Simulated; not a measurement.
All numbers below come from an electronic-structure code, DFT PBE, scalar-relativistic, plane waves, PAW. Settings: cutoff 420 eV, Γ-centred meshes spaced at most about 0.3 Å⁻¹, and about 0.25 Å⁻¹ or finer for metals (2π included), Gaussian smearing. No spin polarisation.

Temperature and zero-point effects are left out.

Question: Order these relaxed structures of Ga2N by energy, lowest first, with the energy over the lowest of them.
A. Space group Fmmm (No. 69), orthorhombic, a = 2.968 Å, b = 6.366 Å, c = 9.917 Å. Around Ga lie 2 N at 2.01 Å and 3 Ga at 2.68–2.72 Å; N has 4 Ga at 2.01 Å.
B. Space group C222 (No. 21), orthorhombic, a = 3.785 Å, b = 5.084 Å, c = 4.359 Å. Ga has 2 N at 2.01 Å and 2 Ga at 2.68 Å; N has 4 Ga at 2.01 Å.

Answer: B (0 meV/atom), A (288 meV/atom). Counting N atoms around Ga (those within 1.25 times the shortest such distance or 1.15 times the sum of covalent radii): B has Ga 2; A has Ga 2. Both come from invented guesses. Shaken at random and relaxed again, B came back. Even the lowest of the cells shown lies +0.03 eV/atom against the elements.

No dispersion correction is applied, so the spacing and binding between layers, chains or molecules are poorly described (Fmmm), and this can change margins and order among such cells. In C222, Fmmm an odd number of electrons in the primitive cell allows no gap without spin; a larger cell or a magnetic state could open one. Cells without such a test can be saddle points. Some types were kept out of the candidates beforehand, so the set may lack a known form.
